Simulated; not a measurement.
All numbers below come from an electronic-structure code, DFT PBE, scalar-relativistic, plane waves, PAW. All cells share a 420 eV cutoff and Γ-centred k meshes spaced at most about 0.3 Å⁻¹ (about 0.25 or finer for metals, 2π included). Spin is collinear in cells that carry moments; the others ran without spin or lost their moments.

These are static total energies at zero pressure.

Question: Order these relaxed structures of CaZr2N3 by energy, lowest first, with the energy over the lowest of them.
A.
(no moments)
```cif
data_structure
_symmetry_space_group_name_H-M 'P4mm'
_symmetry_Int_Tables_number 99
_cell_length_a 4.7564
_cell_length_b 4.7564
_cell_length_c 4.4002
_cell_angle_alpha 90.000
_cell_angle_beta 90.000
_cell_angle_gamma 90.000
_cell_volume 99.55
loop_
_atom_site_label
_atom_site_type_symbol
_atom_site_symmetry_multiplicity
_atom_site_Wyckoff_symbol
_atom_site_fract_x
_atom_site_fract_y
_atom_site_fract_z
_atom_site_occupancy
Ca1 Ca 1 b 0.50000 0.50000 0.18700 1
Zr1 Zr 2 c 0.50000 0.00000 0.67611 1
N1 N 1 b 0.50000 0.50000 0.68942 1
N2 N 2 c 0.50000 0.00000 0.20895 1
```

B.
(parallel moments up to 0.5 μB)
```cif
data_structure
_symmetry_space_group_name_H-M 'P4/mmm'
_symmetry_Int_Tables_number 123
_cell_length_a 4.3094
_cell_length_b 4.3094
_cell_length_c 5.7666
_cell_angle_alpha 90.000
_cell_angle_beta 90.000
_cell_angle_gamma 90.000
_cell_volume 107.09
loop_
_atom_site_label
_atom_site_type_symbol
_atom_site_symmetry_multiplicity
_atom_site_Wyckoff_symbol
_atom_site_fract_x
_atom_site_fract_y
_atom_site_fract_z
_atom_site_occupancy
Ca1 Ca 1 b 0.00000 0.00000 0.50000 1
Zr1 Zr 1 c 0.50000 0.50000 0.00000 1
Zr2 Zr 1 a 0.00000 0.00000 0.00000 1
N1 N 2 f 0.00000 0.50000 0.00000 1
N2 N 1 d 0.50000 0.50000 0.50000 1
```

Answer: A (0 meV/atom), B (159 meV/atom). Forms: A P4mm; B P4/mmm. Counting N atoms around Ca and Zr (those within 1.25 times the shortest such distance or 1.15 times the sum of covalent radii; a plus sign parts nearer from farther groups; the shortest distance is added where it is long for a bond): A has Ca 6, Zr 1+3; B has Ca 4+8 from 3.0 Å, Zr 4. Both come from invented guesses. The lowest form computed isn't among them: it has space group Cmmm (No. 65), 14.2 Å³/atom and lies 0.83 eV/atom below the best shown.

A magnetic state wasn't ruled out in cells without spin, among them P4mm. Another magnetic order may lie lower. Cells relaxed within their symmetry can be saddle points. Some structure types and database cells were kept out of the candidates from the start, so a known form may be missing.
